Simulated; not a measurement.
The calculation used an electronic-structure code, DFT PBE, scalar-relativistic, plane waves, PAW. All cells share a 420 eV cutoff and Γ-centred k meshes spaced at most about 0.3 Å⁻¹ (about 0.25 or finer for metals, 2π included). Spin is collinear in cells that carry moments; the others ran without spin or lost their moments.

Temperature and zero-point effects are left out.

Two forms of Sr₂AlBO₆ were relaxed alike.

1. (parallel moments up to 0.2 μB)

```
Sr Al B O
1.0
     0.00000    3.70548    3.70548
     3.70548    0.00000    3.70548
     3.70548    3.70548    0.00000
Sr Al B O
2 1 1 6
Direct
  0.25000 0.25000 0.25000
  0.75000 0.75000 0.75000
  0.00000 0.00000 0.00000
  0.50000 0.50000 0.50000
  0.73702 0.26298 0.26298
  0.26298 0.73702 0.26298
  0.26298 0.26298 0.73702
  0.26298 0.73702 0.73702
  0.73702 0.26298 0.73702
  0.73702 0.73702 0.26298
```

2. (no moments)

```
Sr Al B O
1.0
    -2.50192    2.50192    4.55629
     2.50192   -2.50192    4.55629
     2.50192    2.50192   -4.55629
Sr Al B O
2 1 1 6
Direct
  0.75000 0.25000 0.50000
  0.25000 0.75000 0.50000
  0.00000 0.00000 0.00000
  0.50000 0.50000 0.00000
  0.19902 0.19902 0.00000
  0.28515 0.28515 0.57030
  0.28515 0.71485 0.00000
  0.80098 0.80098 0.00000
  0.71485 0.71485 0.42970
  0.71485 0.28515 0.00000
```

Question: Which would you expect to be lower, and how large is the difference?

Answer: Cell 2 is lower, by 117 meV/atom. Cell 1 has space group Fm-3m (No. 225), 10.2 Å³/atom and no gap on its mesh; cell 2 has space group I4/mmm (No. 139), 11.4 Å³/atom and no gap. Counting O atoms around Al, B and Sr (those within 1.25 times the shortest such distance or 1.15 times the sum of covalent radii; a plus sign parts nearer from farther groups), cell 1 has Sr 12, Al 6, B 6 and cell 2 has Sr 4+8, Al 2+4, B 4. Their magnetic states differ too. The lower one is the more open, so pressure narrows the difference. In cell 1, Sr is surrounded by 12 O at 2.62 Å, 4 Al at 3.21 Å and 4 B at 3.21 Å; Al is surrounded by 6 O at 1.95 Å and 8 Sr at 3.21 Å; around B lie 6 O at 1.76 Å; O has 1 B at 1.76 Å, 1 Al at 1.95 Å, 4 O at 2.48 Å and 4 Sr at 2.62 Å. In cell 2, around Sr lie 4 O at 2.54 Å, 8 O at 2.90 Å, 4 Al at 3.38 Å and 4 B at 3.38 Å; around Al lie 2 O at 1.81 Å, 4 O at 2.02 Å and 8 Sr at 3.38 Å; B is surrounded by 4 O at 1.52 Å; around O on a site of symmetry 4mm lie 1 Al at 1.81 Å and 4 Sr at 2.54 Å; 1 more site not described. Both come from invented guesses.

A magnetic state wasn't ruled out in cells without spin, among them I4/mmm. The magnetic state reached may not be the lowest. Cells relaxed within their symmetry can be saddle points. Some structure types and database cells were kept out of the candidates from the start, so a known form may be missing.
